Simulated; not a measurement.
ZrPt, DFT, r2SCAN, all-electron LAPW, scalar-relativistic, run on 1 thread of Arm Neoverse V1 on a shared host.

The structure comes from a relaxation in the same program, started in the L11 type. Whether it is a known phase or the ground state wasn't checked. The listed cell was then made from it by scaling, straining or moving an atom.

Command: `dft run input.yaml --threads 1 --pin off --max-ram 2048MiB --backend cpu --events-out ev --progress --plain --runs-dir out`

```yaml
crystal:
  lattice:
    - [1.8685348381, -1.0787990918, 3.3881591756]
    - [0.0, 2.1575981835, 3.3881591756]
    - [-1.8685348381, -1.0787990918, 3.3881591756]
  atoms:
    - { symbol: Pt, position: [0.004919092, 0.004919092, 0.004919092] }
    - { symbol: Zr, position: [0.5, 0.5, 0.5] }
kpoints:
  mp_grid: { grid: [14, 14, 14] }
scf:
  occupations: { method: fermi_dirac, width: 0.05 }
hamiltonian:
  xc: r2scan
  pseudopotentials: { kind: all_electron, lapw: { basis_error: 0.0005 } }
output:
  forces: true
  stress: true
  eigenvalues: true
```

Q: How large is the problem that the program sets up?

A: 288 irreducible k-points, 417 plane waves at Γ, 44 bands.

Q: About how long does it take, and how much memory does it use?

A: 6.6 min of wall time for 11 SCF iterations, with a peak of 1.2 GiB. Times on shared machines scatter by tens of per cent.

Q: And the same cell and mesh by frozen-core PAW, asked for forces, stress, eigenvalues, efg, on the same hardware?

A: 53 s, peak memory 0.69 GiB.

Q: And the same cell and mesh by all-electron PAW (datasets made for this crystal), asked for forces, stress, eigenvalues, efg, on the same hardware?

A: 2.8 min, peak memory 1.5 GiB.
